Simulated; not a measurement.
**AgPd under changes of volume**

One of the cells (16.461 Å³/atom); the others are scaled copies at fixed shape and fractional positions:

```xyz
2
Lattice="2.8426 0.0000 0.0000 0.0000 2.8426 0.0000 0.0000 0.0000 4.0745" Properties=species:S:1:pos:R:3 pbc="T T T"
Ag    1.4213    1.4213    2.0373
Pd    0.0000    0.0000    0.0000
```

The cell was built by a generator and needn't be a form met in nature.

- Program: an electronic-structure code
- Functional: PBE
- Potentials or basis: all-electron LAPW, scalar-relativistic
- Cutoff: 268 eV (chosen from the basis error)
- Basis error allowed: 0.0005 eV/atom
- k mesh: 9 × 9 × 7
- Occupations: fermi-dirac, width 0.05 eV
- Spin: no spin polarisation

| volume (Å³/atom) | energy over the lowest point (meV/atom) | pressure (GPa) |
| --- | --- | --- |
| 15.474 | 25.17 | 9.0 |
| 15.803 | ? | ? |
| 16.132 | 2.38 | 2.5 |
| 16.461 | 0.00 | -0.1 |
| 16.791 | 2.68 | -2.4 |
| 17.120 | 9.83 | -4.5 |
| 17.449 | 20.88 | -6.2 |

**Question.** What does the run at 15.803 Å³/atom give?

**Answer.** Energy over the lowest point 10.50 meV/atom; pressure 5.5 GPa.

Worked out: A Birch-Murnaghan fit of order 3 (a polynomial in V^(-2/3)) to the other rows has its minimum at 16.44 Å³/atom with B0 = V·E''(V) = 124 GPa and B' = 5.4 at fixed shape and positions, which overstates the stiffness. It gives 10.51 meV/atom at 15.803 Å³/atom, against the run's 10.50, and -dE/dV = 5.5 GPa, against 5.5.

Energies are extrapolated to zero smearing.

The runs don't all hold the same shells in valence.

Run times: 7 timed runs behind this (PBE single point; inputs of 2 atoms) needed 14 to 17 s of wall time each (median 15 s), on one thread of Arm Neoverse V2. Launch command: `dft run input.yaml --threads 1 --pin off --max-ram 3072MiB --backend cpu --events-out ev --progress --plain --runs-dir out`. The hosts were shared, so the times are rough. The program was a development build.
